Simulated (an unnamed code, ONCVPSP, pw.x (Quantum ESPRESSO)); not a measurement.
# Equation-of-state test of one ONCV potential (samarium (Sm))

samarium, optimised norm-conserving Vanderbilt (ONCV), made with ONCVPSP 4.0.1.1 (patched build) (LDA (Perdew-Wang 92), scalar-relativistic). Core [Kr] 4d10, reference 4f6 5s2 5p6 6s1.5 (charge +0.5). Waves: 5s+6s: rc 2.60 bohr, ncon 3, nbas 7, qcut 5 1/bohr, 2 projectors; 5p: rc 2.20 bohr, ncon 5, nbas 9, qcut 7.8 1/bohr, 2 projectors, debl 3.2 Ha; d scattering state at 0.02 Ha: rc 2.30 bohr, ncon 4, nbas 7, qcut 4.5 1/bohr, 2 projectors, debl 1.8 Ha; 4f: rc 1.60 bohr, ncon 4, nbas 9, qcut 12.9 1/bohr, 1 projector. Local part: polynomial inside 1.45 bohr (lpopt 5, dvloc0 3 Ha). Core correction: polynomial model core, fcfact 0.65.

In the d channel the program set the typed energies aside and used 0.050, 1.850 Ha.

Atomic tests: cutoffs needed: 62 Ha and 69 Ha (the cutoffs (Ha) at which the residual kinetic energy of the hardest occupied pseudo-wave falls to 1 and 0.1 mHa per electron); ghost test: no bound ghost flagged; GHOST(+) flagged for s at 62.1 eV; configuration tests: tests left out (the all-electron energies of this program are off by 10 to 40 meV for near-neutral 4f atoms).

Crystal test: bcc Sm in pw.x 7.5, no spin, 14³ k-points, Fermi–Dirac smearing 0.01 Ry, cutoffs 160/640 Ry. The reference is all-electron LAPW (unnamed code) with the same functional, mesh and smearing; V0 and B0 come from Birch–Murnaghan fits to the pressures at five volumes. Errors are pseudo minus all-electron; Δ is the rms difference of the E(V) curves that follow from these fits, minima aligned, over ±6 % about the mean V0. Mesh and smearing are coarse, so the numbers serve the comparison and aren't converged zero-temperature values; the lattice is a test structure that the element need not adopt. Spin polarisation and strong correlation are left out, which matters for this element.

```tsv
V (Å³/atom)	P all-electron (GPa)	P pseudo (GPa)
16.376	3.07	3.98
16.807	1.20	1.98
17.238	-0.28	0.51
17.669	-1.35	-0.66
18.100	-2.18	-1.61
```

All-electron: a0 = 3.249 Å (V0 = 17.15 Å³/atom), B0 = 53.2 GPa.

Pseudopotential: mean pressure error (GPa): +0.75; a0 (Å): 3.265; a0 error (%): +0.49; B0 error (%): -7.7; Δ (meV/atom): 2.8. Atomic configuration tests: tests left out (the all-electron energies of this program are off by 10 to 40 meV for near-neutral 4f atoms).

Question: At the middle volume, how do free energy and pressure move when the wave cutoff is lowered (ecutrho kept at four times it)?

Answer:

| cutoff (Ry) | shift of F (meV/atom) | shift of P (GPa) |
| --- | --- | --- |
| 72 | +40869.6 | -1229.62 |
| 96 | +5009.6 | -315.46 |
| 128 | +81.1 | -10.04 |

The run at the middle volume (104 k-points, 15 iterations) took about 6 min on one core of a shared host (Neoverse-N1, 64 threads, 124 GiB, load 62).
